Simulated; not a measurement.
**Property card for PrCl3**

Level of theory: DFT PBE, scalar-relativistic, plane waves, PAW, and for the lanthanide a 4f-in-core norm-conserving potential.

Cutoff 660 eV; k points 6×6×6 on the computed 4-atom cell (Γ-centred); Gaussian smearing, width 0.02 eV; no spin polarisation.

The structure is relaxed at this level of theory with its symmetry kept, and needn't be the ground state of this composition.

```cif
data_structure
_symmetry_space_group_name_H-M 'P 1'
_symmetry_Int_Tables_number 1
_cell_length_a 4.4819
_cell_length_b 4.4819
_cell_length_c 4.4819
_cell_angle_alpha 90.000
_cell_angle_beta 90.000
_cell_angle_gamma 90.000
_cell_volume 90.03
loop_
_atom_site_label
_atom_site_type_symbol
_atom_site_fract_x
_atom_site_fract_y
_atom_site_fract_z
_atom_site_occupancy
Pr1 Pr 0.00000 0.00000 0.00000 1
Cl1 Cl 0.00000 0.50000 0.50000 1
Cl2 Cl 0.50000 0.00000 0.50000 1
Cl3 Cl 0.50000 0.50000 0.00000 1
```

- Space group: Pm-3m (No. 221)
- Volume per atom: 22.51 Å³
- Kohn–Sham band gap: 1.10 eV

Spin-orbit coupling is left out, which matters for the bands of heavy elements.

Another cell of PrCl3 relaxed alike, in R32, lies 0.46 eV/atom lower, so this cell isn't the stable form at this level.

The cell was found from a structure generator's guess, not taken from experiment. Kohn–Sham gaps at this level usually fall short of measured ones.

The lanthanide is trivalent by construction, without f bands, f moments or other valences.

Wall time of the runs with 4 atoms in the input, where recorded: PBE single point, 20 s; PBE cell relaxation (2 runs), 39 to 98 s each. They ran on one thread of Intel Xeon at 2.5 GHz (Skylake/Cascade Lake). The times give a sense of scale, and aren't a controlled comparison. The hosts were shared, so the times are rough. The program was a development build.
